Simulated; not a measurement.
The cell is As₂Se₃ (tetradymite); cell and atoms were relaxed with r2SCAN+rVV10. Space group R-3m (No. 166), trigonal; conventional cell a = 3.771 Å, c = 28.066 Å, 23.05 Å³ an atom. Around As lie 6 Se at 2.62–2.79 Å; around Se lie 3 As at 2.62 Å; around Se lie 6 As at 2.79 Å.

```
As Se
1.0
     1.88575    1.08874    9.35539
    -1.88575    1.08874    9.35539
     0.00000   -2.17747    9.35539
As Se
2 3
Direct
  0.39568 0.39568 0.39568
  0.60432 0.60432 0.60432
  0.21909 0.21909 0.21909
  0.78091 0.78091 0.78091
  0.00000 0.00000 0.00000
```

3 runs of the program on this cell differ in the functional (and in the settings that go with it). Levels are in eV from each run's valence top; v1 is the last filled band, c1 the first empty one.

Run A, mean stress -2.5 GPa (compression positive):
```tsv
point	v4	v3	v2	v1	c1	c2
Γ	-1.93	-1.11	-1.11	-0.05	0.29	0.93
T	-1.29	-1.19	-1.19	-0.57	0.62	1.13
H₂	-3.36	-2.11	-1.04	-0.76	1.50	1.99
L	-3.32	-2.28	-1.29	-0.77	0.71	1.65
```

Run B, mean stress +0.9 GPa (compression positive):
```tsv
point	v4	v3	v2	v1	c1	c2
Γ	-2.18	-1.31	-1.31	0.00	0.57	0.94
T	-1.39	-1.39	-1.13	-0.58	0.85	1.13
H₂	-3.59	-2.29	-1.12	-0.82	1.70	2.15
L	-3.48	-2.39	-1.50	-0.80	0.93	1.71
```

Run C, mean stress -0.6 GPa (compression positive):
```tsv
point	v4	v3	v2	v1	c1	c2
Γ	-2.29	-1.39	-1.39	0.00	0.80	1.27
T	-1.47	-1.47	-1.16	-0.62	1.10	1.48
H₂	-3.83	-2.42	-1.21	-0.89	2.01	2.52
L	-3.75	-2.57	-1.60	-0.87	1.19	2.08
```

Question: Match the runs to LDA, r2SCAN, HSE06.

Answer: A is LDA, B is r2SCAN, C is HSE06. In order of the gap: LDA 0.29, r2SCAN 0.57, HSE06 0.80 eV.

No spin polarisation and no zero-point or thermal motion; the cell was built from a prototype and may be hypothetical.

Spin-orbit coupling is left out.

The stress of a hybrid is loosely converged in these runs.

Time and hardware: 5 of the runs behind this (inputs of 5 atoms) took 9.2 s to 2.7 min of wall time each (median 21 s), on 2 threads (processor not recorded). Of these: LDA single point, 9.2 s; r2SCAN single point, 21 s; r2SCAN+rVV10 relaxation, 2.7 min. Launch command: `dft run input.yaml --threads 2 --pin off --max-ram 29491MiB --backend cpu --events-out ev --progress --plain --runs-dir out`. Each time covers all that its run computed. The program was a development build.
